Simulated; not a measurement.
# NiO, rocksalt type: two electronic states of one cell, part 2 of 2

Aim: solve NiO, rocksalt type (a borrowed structure type, volume estimated) from each of its saved states, at one geometry and mesh, and see which is lowest and how they differ.

DFT, PBE, with U_eff = 5.37 eV on Ni d, plane waves, PAW. The steps go on from the part before.

### 4 Run from state B

The input, input.yaml:

```yaml
crystal:
  lattice:
    - [4.11693583, 2.05846792, 2.05846792]
    - [2.05846792, 4.11693583, 2.05846792]
    - [2.05846792, 2.05846792, 4.11693583]
  atoms:
    - { symbol: Ni, position: [0.0, 0.0, 0.0], spin: 2.0 }
    - { symbol: Ni, position: [0.5, 0.5, 0.5], spin: -2.0 }
    - { symbol: O, position: [0.25, 0.25, 0.25] }
    - { symbol: O, position: [0.75, 0.75, 0.75] }
kpoints:
  mp_grid: { grid: [7, 7, 7], shift: [0, 0, 0] }
  band_path:
    path:
      - [0.0, 0.0, 0.0]
      - [0.5, 1.0, 0.5]
      - [0.875, 1.25, 0.875]
      - [1.125, 1.125, 0.75]
      - [0.0, 0.0, 0.0]
      - [1.0, 1.0, 1.0]
      - [1.0, 1.25, 0.75]
      - [0.5, 1.0, 0.5]
    npoints: 8
magnetization:
  spin_polarized: true
scf:
  occupations: { method: fermi_dirac }
  lower_state_search: "off"
  max_iter: 200
hamiltonian:
  pseudopotentials: { kind: paw }
  xc: pbe
  hubbard:
    projectors: all-electron-ortho-atomic
    sites: [{ species: Ni, l: d, u_eff: 5.37 }]
basis:
  ecutwfc: 420
  fft_grid_basis: typed
output:
  forces: true
  stress: true
  eigenvalues: true
  bader: true
  populations: true
  elf: true
  write_potential: true
  volumetric_format: npy
  dos:
    e_range: [-12, 8]
    de: 0.05
    projected: { site_lists: { Ni: [Ni], O: [O] } }
checkpoint:
  read: saved_state
```

Standard output:

```text
Warning: checkpoint.read: basis.xc_grid differs: saved 1, current 2 (points along each axis for each point of the dense box; where the key is left out runs that use forces, runs that use the stress, dielectric runs by a finite field, finite-displacement phonons, runs of phonons.displacement_patterns under a GGA or a meta-GGA, phonons by method: dfpt, dielectric runs by the response, runs on support functions, runs on PAW files under a meta-GGA or a hybrid on one, runs at kind: all_electron or under a hybrid on a GGA, runs under a text's formulas of a gradient, and runs on PAW files that evaluate rPW86 or Becke's exchange or LYP's correlation can take a finer level, which can go by the root key accuracy; a number is taken as typed: the saved number, typed, holds this deck to the state's level, where the deck is accepted there); the SCF iterates at this deck's level from the saved density; a trajectory continued from that state goes on on another energy surface; basis.xc_grid: 1, typed and accepted, keeps it on the saved one
Warning: RAYON_NUM_THREADS=1 ignored (pool sized by the plan → 1); use --threads N
Ni: projections on atomic orbitals take those of the free atom [Ne] 3s2 3p6 3d8 4s2, of charge +0.00 (hamiltonian.pseudopotentials.projection_atoms); the dataset's partial waves leave at most 1.6e-6 of an orbital's norm unspanned inside its sphere
O: projections on atomic orbitals take those of the free atom [He] 2s2 2p4, of charge +0.00 (hamiltonian.pseudopotentials.projection_atoms); the dataset's partial waves leave at most 1.9e-8 of an orbital's norm unspanned inside its sphere
Engine: dft, x86_64-unknown-linux-gnu
Pseudopotentials: kind: paw
Pseudopotential: Ni, paw, valence charge 18, recommended cutoff 420 eV (normal), Ni.paw
Pseudopotential: O, paw, valence charge 6, recommended cutoff 420 eV (normal), O.paw
Functional definition: PBE
  parameter kappa = 0.804
  parameter beta = 0.06672455060314922
  exchange = pbe_x(kappa = kappa, mu = beta*pi^2/3)
  correlation = pbe_c(beta = beta)
Crystal: 4 atoms, lattice volume = 34.889 Å³
Basis set: ecut = 420 eV, 675 PW (Γ), exchange–correlation on 72×72×72 points (8 copies of the dense FFT grid, shifted against one another)
Bands: 32, of which v1, the nominal top of the filled ones, is band 24 counted from 1 (23 counted from 0)
Symmetry: 12 space group operations
Space group: R-3m (ITA 166), of the structure as read, at distance tolerance 3.3e-5 Å
Magnetic group: BNS 166.102 (UNI 1332), of the structure as read, at distance tolerance 3.3e-5 Å
k-points: 44 of 343
Non-local potential: Ni, projectors of the file, l = 0: 3, l = 1: 2, l = 2: 3, l = 3: 1
Non-local potential: O, projectors of the file, l = 0: 2, l = 1: 2, l = 2: 1
PAW form: soft (Blöchl's): semilocal exchange-correlation on the pseudo side does not see the compensation charge
PAW one-centre angular grid: Ni, 590 points (default); XC on 64 Gauss nodes
PAW one-centre angular grid: O, 110 points (default); XC on 64 Gauss nodes
Initial density: read from a saved state, or passed on in memory by an earlier SCF of this step, an earlier step, the calling program or the single point that the run made first
Starting moments: Σ|m| = 4 μB on 2 of 4 sites; this step starts from the density that it was given
Initial wavefunctions: pseudopotential atomic-orbital guess
Functional: x = pbe(κ = 0.804, μ = 0.2195149727645171), c = pbe(β = 0.06672455060314922)
the translation (0.5, 0.5, 0.5) carries every atom to within crystal.symmetry.tolerance of an atom of its element with the starting moment reversed, but both spin channels are solved: the run starts from a saved state that isn't shown to keep it, or this solve from the single point that its walk made first
iter 1 solved again at ethr=8.15e-5 eV; its pass at ethr=3.10e-3 eV (dr2=3.91e-2 eV) is discarded
SCF iter   1: F=—  HF=-12808.328766 eV  |F-HF|=—  |Δ(HF+E_count)|=         —  Δρ=3.68e-2 (↑3.68e-2 ↓3.68e-2)  dr2=3.90e-2  dr2_m=2.76e-1  M=-0.000 μB ∫|m|=3.544 μB  β_m=1.00  ethr=8.15e-5  ⟨swp⟩=1.9  Hψ=13376  notcnv=0
preconditioner: auto → none  [insulator: Δε(μ)=3.431 eV  Ē_g=15.163 eV  σ=0.100 eV  W_gap=1.00  n_scr=16 (ndim 8)  ℏωp=35.6 eV  f_vac=0.010  D(μ)=0.00/eV (n_scr^D=0)  ε∞_Penn≈6.5]
SCF iter   2: F=—  HF=-12809.346556 eV  |F-HF|=—  |Δ(HF+E_count)|=    1.02e0  Δρ=1.55e-2 (↑1.55e-2 ↓1.55e-2)  dr2=1.87e-2  dr2_m=4.14e-4  M=0.000 μB ∫|m|=3.533 μB  β_m=1.00  ethr=8.12e-5  ⟨swp⟩=2.0  Hψ=5636  notcnv=0
SCF iter   3: F=—  HF=-12809.598157 eV  |F-HF|=—  |Δ(HF+E_count)|=   2.52e-1  Δρ=5.81e-3 (↑5.81e-3 ↓5.81e-3)  dr2=3.89e-3  dr2_m=1.64e-4  M=-0.000 μB ∫|m|=3.540 μB  β_m=1.00  ethr=3.90e-5  ⟨swp⟩=2.0  Hψ=4780  notcnv=0
SCF iter   4: F=—  HF=-12809.655349 eV  |F-HF|=—  |Δ(HF+E_count)|=   5.72e-2  Δρ=7.97e-4 (↑7.97e-4 ↓7.97e-4)  dr2=1.02e-4  dr2_m=1.46e-5  M=-0.000 μB ∫|m|=3.536 μB  β_m=0.30  ethr=8.11e-6  ⟨swp⟩=2.0  Hψ=4876  notcnv=0
SCF iter   5: F=—  HF=-12809.656496 eV  |F-HF|=—  |Δ(HF+E_count)|=   1.15e-3  Δρ=2.87e-4 (↑2.87e-4 ↓2.87e-4)  dr2=2.95e-5  dr2_m=7.42e-6  M=-0.000 μB ∫|m|=3.536 μB  β_m=0.30  ethr=2.13e-7  ⟨swp⟩=2.7  Hψ=4956  notcnv=0
Mixer restart at iter 5: flushing history
spin-set hold released at iteration 5 (site moments contracting): the magnetisation degrees of freedom join the quasi-Newton model from the next iteration; the mixer history was flushed
SCF iter   6: F=—  HF=-12809.656525 eV  |F-HF|=—  |Δ(HF+E_count)|=   2.93e-5  Δρ=2.09e-4 (↑2.09e-4 ↓2.09e-4)  dr2=1.53e-5  dr2_m=4.52e-6  M=-0.000 μB ∫|m|=3.536 μB  β_m=0.65  ethr=6.15e-8  ⟨swp⟩=1.0  Hψ=2816  notcnv=0
SCF iter   7: F=—  HF=-12809.656557 eV  |F-HF|=—  |Δ(HF+E_count)|=   3.20e-5  Δρ=5.04e-5 (↑5.04e-5 ↓5.04e-5)  dr2=2.20e-6  dr2_m=2.47e-8  M=-0.000 μB ∫|m|=3.536 μB  β_m=0.56  ethr=3.19e-8  ⟨swp⟩=2.0  Hψ=4224  notcnv=0
SCF iter   8: F=—  HF=-12809.656556 eV  |F-HF|=—  |Δ(HF+E_count)|=   4.35e-7  Δρ=2.51e-5 (↑2.51e-5 ↓2.51e-5)  dr2=4.19e-7  dr2_m=8.38e-8  M=0.000 μB ∫|m|=3.536 μB  β_m=0.63  ethr=4.59e-9  ⟨swp⟩=2.0  Hψ=4192  notcnv=0
SCF iter   9: F=—  HF=-12809.656556 eV  |F-HF|=—  |Δ(HF+E_count)|=   2.41e-8  Δρ=1.40e-5 (↑1.40e-5 ↓1.40e-5)  dr2=1.21e-7  dr2_m=4.47e-9  M=-0.000 μB ∫|m|=3.536 μB  β_m=0.54  ethr=2.08e-10  ⟨swp⟩=9.1  Hψ=18891  notcnv=0
SCF iter  10: F=-12809.656556 eV  HF=-12809.656556 eV  |F-HF|=3.42e-9  |Δ(HF+E_count)|=   3.89e-8  Δρ=3.15e-6 (↑3.15e-6 ↓3.14e-6)  dr2=3.64e-9  dr2_m=1.08e-9  M=0.000 μB ∫|m|=3.536 μB  ethr=2.08e-10  ⟨swp⟩=7.8  Hψ=17027  notcnv=0
SCF 1 converged in 10 iterations: F = -12809.656556 eV  dr2 = 3.64e-9
NSCF: frozen V_eff on 57 k-points
the translation (0.5, 0.5, 0.5) carries every atom to within crystal.symmetry.tolerance of an atom of its element with the starting moment reversed, but both spin channels are solved: the SCF whose density it solves on was not solved under it
SCF converged after 10 iterations
Magnetization: 0.0000 μB (24.0000 up, 24.0000 down)
Absolute magnetization: 3.5335 μB (∫|ρ↑−ρ↓|, with the PAW one-centre terms)
Spin contamination: 1.8911 ħ² per cell (⟨S²⟩ above its minimum at these occupations)
Per-site moments (μB) at R_I (Å): [(1.6272880791908861, 0.8491180139062501), (-1.627288049568817, 0.8491180139062493), (-1.4907524901759942e-8, 0.8491180139062501), (-1.4907524675517217e-8, 0.8491180139062493)]
Free energy (F): -12809.656556 eV
Harris-Foulkes:  -12809.656556 eV  (|F-HF|=3.42e-9)
Internal energy: -12809.656556 eV  (E = F + TS)
E sigma→0 (E₀):  -12809.656556 eV
Entropy (-TS):   -0.000000 eV (-0.000 meV/atom)
Fermi energy:    15.565030 eV
--- Per-component energies (eV) ---
  E_band       = -665.117497
  E_kinetic    = 905.105269
  E_local      = -7834.644190  (includes V_loc(G=0)·N_el)
  E_nonlocal   = 1382.332483
  E_hartree    = 3226.138400
  E_xc         = -313.543765
  E_vxc        = -402.320380  (∫ρ·V_xc dr)
  E_hubbard    = 1.680176  (on-site DFT+U / exact-exchange correction)
  E_vhub       = -41.274122  (the Hubbard potential's part of the band-sum identity)
  E_paw        = -3580.378162  (= ΣΔE_a)
  E_vpaw       = -1126.605985  (= ΣTr[D̂ρ^β])
  E_aug_tail   = 0.006128  (compensation charges beyond the density's cutoff)
  E_ewald      = -6596.352896
  E_smearing   = -0.000000  (= −TS)
  E_closure    = 0.000000  (closes the sum)
  Σ components = -12809.656556   (vs F -12809.656556, Δ=0.00e0)
--- Forces (eV/Å), atoms counted from 1 ---
  atom   1  Ni    -0.00000000    -0.00000000     0.00000000
  atom   2  Ni    -0.00000000     0.00000000     0.00000000
  atom   3  O     -0.00000006    -0.00000006    -0.00000006
  atom   4  O      0.00000006     0.00000006     0.00000006
  max |Σ_I F_I| component: 0.00e0 eV/Å
--- Stress (GPa, compression-positive) ---
       20.333894      -0.143860      -0.143860
       -0.143860      20.333894      -0.143860
       -0.143860      -0.143860      20.333894
  P = ⅓ Tr σ = 20.3339 GPa (203.339 kbar)
--- Band table (eV; the first three rows and the last of 88) ---
  k-point 0 ↑: bands = ["-89.6411", "-87.5003", "-50.0262", "-50.0088", "-50.0088", "-47.9388", "-47.9209", "-47.9209", "-4.9557", "-3.3617", "6.3616", "7.8948", "7.8948", "9.7794", "9.7794", "9.9535", "10.8050", "10.8050", "12.1262", "12.7606", "12.7606", "12.7658", "13.0359", "13.0359", "17.3578", "18.0386", "18.0386", "21.1293", "26.1354", "29.7289", "29.7289", "33.2257"]
  k-point 1 ↑: bands = ["-89.6405", "-87.4997", "-50.0255", "-50.0140", "-50.0102", "-47.9382", "-47.9268", "-47.9224", "-4.7226", "-3.3456", "6.7206", "7.8888", "7.9649", "9.4761", "9.7263", "9.9623", "10.3566", "10.9071", "11.6707", "12.0353", "12.4074", "12.6290", "13.2934", "13.4045", "17.6029", "17.9787", "18.7331", "22.3614", "25.8094", "28.2856", "30.2856", "30.6846"]
  k-point 2 ↑: bands = ["-89.6394", "-87.4984", "-50.0255", "-50.0239", "-50.0131", "-47.9398", "-47.9366", "-47.9257", "-4.1512", "-3.2945", "7.3122", "8.0537", "8.1193", "8.4057", "9.3541", "9.7898", "9.9806", "11.0452", "11.3093", "11.8563", "11.9961", "12.4229", "13.0666", "13.4659", "17.5635", "17.8821", "21.0116", "24.3734", "25.1082", "26.5767", "28.1579", "30.1121"]
  k-point 43 ↓: bands = ["-89.6403", "-87.4995", "-50.0254", "-50.0140", "-50.0102", "-47.9383", "-47.9268", "-47.9225", "-4.1498", "-4.0304", "7.5274", "8.0693", "8.3268", "9.0944", "9.4039", "9.7807", "9.9635", "10.5699", "11.4375", "12.0829", "12.2906", "12.5942", "13.2711", "13.6250", "17.3711", "17.9189", "21.0047", "21.1173", "27.6692", "28.1582", "29.4052", "30.1140"]
Occupation matrices written to <dir>
--- Löwdin populations: 4 sites ---
  site symbol       q [e]    m [muB]
     0     Ni     16.8366     1.6165
     1     Ni     16.8366    -1.6165
     2      O      7.0485    -0.0000
     3      O      7.0485    -0.0000
  spilling = 0.004787 (of n_electrons = 48.000000)
--- Bader charges: 4 sites ---
  site symbol  charge [e]  shift [e]    m [muB]
     0     Ni      1.2342     0.0054     1.6499
     1     Ni      1.2342     0.0054    -1.6499
     2      O     -1.2342     0.0054     0.0000
     3      O     -1.2342     0.0054     0.0000
  estimated error of the sums over rays = 3.5e-4 e
```

It took 53 s on 1 thread of an x86-64 CPU, shared host; peak memory 0.48 GiB.

### 5 State B: levels and charges

States per cell by energy window, from dos.tsv and pdos.tsv (tetrahedra; eV from the Fermi level):

```tsv
from	to	total	up	down	Ni d	O p
-9.0	-8.0	1.97	0.98	0.98	0.86	0.88
-8.0	-7.0	4.91	2.46	2.46	2.98	1.72
-7.0	-6.0	3.31	1.66	1.66	2.25	0.95
-6.0	-5.0	3.47	1.74	1.74	2.88	0.53
-5.0	-4.0	4.42	2.21	2.21	3.22	1.08
-4.0	-3.0	5.56	2.78	2.78	2.97	2.35
-3.0	-2.0	4.09	2.05	2.05	1.29	2.67
-2.0	-1.0	0.27	0.13	0.13	0.06	0.20
-1.0	0.0	0.00	0.00	0.00	0.00	0.00
0.0	1.0	0.00	0.00	0.00	0.00	0.00
1.0	2.0	0.33	0.16	0.16	0.26	0.03
2.0	3.0	3.70	1.85	1.85	2.95	0.56
3.0	4.0	0.11	0.05	0.05	0.01	0.02
4.0	5.0	0.20	0.10	0.10	0.01	0.04
```

On the mesh the valence top lies at -1.64 eV and the conduction bottom at 1.72 eV on this scale.

By element, from the tables in the log (a charge is positive for electrons lost): Löwdin charges also hold the electrons that the projection spills.

```tsv
element	atoms	Bader charge (e)	Bader volume (Å³)	Löwdin charge (e)	Bader moment, size (μB)
Ni	2	+1.23	8.1	+1.16	1.65
O	2	-1.23	9.3	-1.05	0.00
```

Löwdin charges rest on a small set of atomic orbitals that misses 0.5 % of the electrons, so they need not add up to the cell's charge and can differ from Bader's even in sign.

Occupation eigenvalues of the Hubbard shells:

```tsv
atom	shell	spin	eigenvalues
Ni1	d	up	0.99 0.99 1.00 1.00 1.00
Ni1	d	down	0.17 0.17 1.00 1.00 1.00
Ni2	d	up	0.17 0.17 1.00 1.00 1.00
Ni2	d	down	0.99 0.99 1.00 1.00 1.00
```

The main site moments: Ni1 up, Ni2 down.

### 6 Comparison

The summary covers parts 1 to 2.

```tsv
state	free energy (meV/atom)	largest site moment (μB)	size of the net moment (μB/cell)	gap (eV)	pressure (GPa)	largest force (eV/Å)	SCF cycles
A	65.7	1.70	4.00	1.73	23.9	0.00	8
B	0.0	1.63	0.00	3.24	20.3	0.00	10
```

**Reading.** State B lies lowest, 65.7 meV per atom under state A. Gaps that take in a band path and gaps read on the mesh alone aren't sampled alike. At the same volume their pressures differ by 3.6 GPa. Every run converged, so convergence alone does not show that a state is the lowest.

Limits of this run: gaps of Fe, Co and Ni magnets can come out low on these datasets.
